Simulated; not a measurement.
# Sr3CdSe4 (ordering on rocksalt) by several functionals

All numbers come from an electronic-structure code. (Calculated; non-magnetic; the phase may be known or hypothetical.)

The cell is Sr3CdSe4 as one 8-atom ordering (Pm-3m) on the rocksalt lattice; cell and atoms were relaxed with r2SCAN. The symmetry is Pm-3m (No. 221, cubic); conventional cell a = 6.154 Å, 29.13 Å³ an atom. Sr has 6 Se at 3.08 Å; Se has 4 Sr at 3.08 Å and 2 Cd at 3.08 Å; Cd has 6 Se at 3.08 Å; Se has 6 Sr at 3.08 Å.

```
Sr Se Cd
1.0
     6.15373    0.00000    0.00000
     0.00000    6.15373    0.00000
     0.00000    0.00000    6.15373
Sr Se Cd
3 4 1
Cartesian
  3.0769 0.0000 0.0000
  0.0000 3.0769 0.0000
  0.0000 0.0000 3.0769
  0.0000 3.0769 3.0769
  3.0769 0.0000 3.0769
  3.0769 3.0769 0.0000
  0.0000 0.0000 0.0000
  3.0769 3.0769 3.0769
```

Relaxed lattice by functional, symmetry kept:
```csv
functional,k mesh,a (Å),volume (Å³/atom)
PBE,4×4×4,6.186,29.59
r2SCAN,4×4×4,6.154,29.13
```

On this one geometry the levels give:
```
  level  k mesh             gap (eV)  kind  edges  least direct gap (eV)
    PBE   4×4×4  none (overlap 0.01)     –      –                      –
PBE+SOC   4×4×4                    0     –      –                      –
 r2SCAN   4×4×4                    0     –      –                      –
```
All runs use a smearing of 0.02 eV.
Wave cutoffs: 420 eV, 500 eV (r2SCAN). Set aside, since their points miss a band edge that the other levels read or their mesh is too coarse: HSE06.

r2SCAN gives a gap of zero: filled and empty bands touch at Γ. PBE+SOC gives a gap of zero: filled and empty bands touch at Γ. With so small a gap spin-orbit coupling can invert the bands, which the size of the gap doesn't show: the edges may have crossed and parted again.

No level opens a gap, but no hybrid is among them, and semilocal functionals can close a real gap.

Only the levels marked +SOC include spin-orbit coupling.
